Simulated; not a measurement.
All numbers below come from an electronic-structure code, DFT PBE, scalar-relativistic, plane waves, PAW. All cells share a 420 eV cutoff and Γ-centred k meshes spaced at most about 0.3 Å⁻¹ (about 0.25 or finer for metals, 2π included). No spin polarisation in the final relaxations.

All energies are static (0 K, no zero-point motion). All come from trial cells, and lower structures may exist.

Question: Order these relaxed structures of KSi by energy, lowest first, with the energy over the lowest of them.
A.

```cif
data_structure
_symmetry_space_group_name_H-M 'Cmmm'
_symmetry_Int_Tables_number 65
_cell_length_a 7.3797
_cell_length_b 9.6402
_cell_length_c 3.2491
_cell_angle_alpha 90.000
_cell_angle_beta 90.000
_cell_angle_gamma 90.000
_cell_volume 231.15
loop_
_atom_site_label
_atom_site_type_symbol
_atom_site_symmetry_multiplicity
_atom_site_Wyckoff_symbol
_atom_site_fract_x
_atom_site_fract_y
_atom_site_fract_z
_atom_site_occupancy
K1 K 4 i 0.50000 0.69096 0.00000 1
Si1 Si 4 h 0.65316 0.00000 0.50000 1
```

B.

```cif
data_structure
_symmetry_space_group_name_H-M 'Pm-3m'
_symmetry_Int_Tables_number 221
_cell_length_a 3.8951
_cell_length_b 3.8951
_cell_length_c 3.8951
_cell_angle_alpha 90.000
_cell_angle_beta 90.000
_cell_angle_gamma 90.000
_cell_volume 59.10
loop_
_atom_site_label
_atom_site_type_symbol
_atom_site_symmetry_multiplicity
_atom_site_Wyckoff_symbol
_atom_site_fract_x
_atom_site_fract_y
_atom_site_fract_z
_atom_site_occupancy
K1 K 1 a 0.00000 0.00000 0.00000 1
Si1 Si 1 b 0.50000 0.50000 0.50000 1
```

C.

```cif
data_structure
_symmetry_space_group_name_H-M 'P6/mmm'
_symmetry_Int_Tables_number 191
_cell_length_a 3.2527
_cell_length_b 3.2527
_cell_length_c 6.2680
_cell_angle_alpha 90.000
_cell_angle_beta 90.000
_cell_angle_gamma 120.000
_cell_volume 57.43
loop_
_atom_site_label
_atom_site_type_symbol
_atom_site_symmetry_multiplicity
_atom_site_Wyckoff_symbol
_atom_site_fract_x
_atom_site_fract_y
_atom_site_fract_z
_atom_site_occupancy
K1 K 1 b 0.00000 0.00000 0.50000 1
Si1 Si 1 a 0.00000 0.00000 0.00000 1
```

Answer: A (0 meV/atom), B (504 meV/atom), C (761 meV/atom). Forms: A Cmmm; B caesium chloride type, Pm-3m; C P6/mmm. Counting Si atoms around K (those within 1.25 times the shortest such distance or 1.15 times the sum of covalent radii): A has K 8; B has K 8; C has K 2. A holds Si–Si pairs (shortest 2.26 Å) (bonds between like non-metal atoms; other contacts aren't counted). Even the lowest lies +0.24 eV/atom against the elements.

A magnetic state wasn't ruled out in cells without spin, among them Pm-3m, P6/mmm. Cells relaxed within their symmetry can be saddle points. The Cmmm cell of KSi came from shaking the P6/mmm one. The part of the Crystallography Open Database at hand lists KSi in space group No. 218, which no cell shown has. Some types were kept out of the candidates beforehand, so the set may lack a known form.

Timing: 3 of the runs behind this (PBE cell relaxation; inputs of 2 to 4 atoms) took 36 s to 3.9 min of wall time each, on one thread of Arm Neoverse N1. Launch command: `dft run input.yaml --threads 1 --pin off --max-ram 2048MiB --backend cpu --events-out ev --progress --plain --runs-dir out`. The hosts were shared with other jobs. The program was a development build.
